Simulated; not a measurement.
The calculation used DFT PBE, scalar-relativistic, plane waves, PAW. Each cell gets a short relaxation within its symmetry: 420 eV, a coarse mesh through Γ, smearing of 0.2 eV, at most 16 steps to 0.08 eV/Å and 0.8 GPa. No spin polarisation. Energies are free energies per atom, good to about 0.1 eV/atom between metallic cells, end volumes are rough, and groups of ends are read at 0.1 Å.

Two trial cells of MoIr3, not yet relaxed:

A.

Space group P4/mmm (No. 123). a = 3.101 Å, b = 3.101 Å, c = 8.109 Å, α = 90.00°, β = 90.00°, γ = 90.00°
| atom | site | symmetry | x | y | z |
| --- | --- | --- | --- | --- | --- |
| Mo | 1a | 4/mmm | 0.0000 | 0.0000 | 0.0000 |
| Ir | 2h | 4mm | 0.5000 | 0.5000 | 0.7622 |
| Ir | 1b | 4/mmm | 0.0000 | 0.0000 | 0.5000 |

B.

Space group P4mm (No. 99). a = 4.385 Å, b = 4.385 Å, c = 3.007 Å, α = 90.00°, β = 90.00°, γ = 90.00°
| atom | site | symmetry | x | y | z |
| --- | --- | --- | --- | --- | --- |
| Mo | 1b | 4mm | 0.5000 | 0.5000 | 0.5566 |
| Ir | 2c | 2mm. | 0.5000 | 0.0000 | 0.0117 |
| Ir | 1a | 4mm | 0.0000 | 0.0000 | 0.3743 |

**Question.** Which is lower as given, and which after relaxing?

**Answer.** As given, B is lower by 0.18 eV/atom. Relaxed, A is lower by 0.34 eV/atom, so the order turns round. A goes from P4/mmm at 19.5 Å³/atom to P4/mmm at 14.8 Å³/atom and gains 0.92 eV/atom. B goes from P4mm at 14.5 Å³/atom to P4/mmm at 15.2 Å³/atom and gains 0.40 eV/atom. The closest pair in A goes from Mo–Ir at 2.92 Å to Ir–Ir and Mo–Mo at 2.74 Å. The closest pair in B goes from Ir–Ir at 2.45 Å to Mo–Ir at 2.72 Å. At the end: counting all near atoms (those within 1.25 times the shortest distance at each site; a plus sign parts nearer from farther groups), A has Mo 12, Ir 12 and B has Mo 10+4, Ir 10+4. The lowest end among all the guesses of this search lies 0.20 eV/atom under the better of the two.

These runs have no spin–orbit coupling, which can matter for Ir.

Cost: of two of the runs behind this (PBE cell relaxation; inputs of 4 atoms), the shorter took 16 s of wall time and the longer 33 s, on one thread of Intel Xeon Platinum 8488C (Sapphire Rapids). Launch command: `dft run input.yaml --threads 1 --pin off --max-ram 2560MiB --backend cpu --events-out ev --progress --plain --runs-dir out`. The hosts were shared, so the times are rough. The program was a development build.
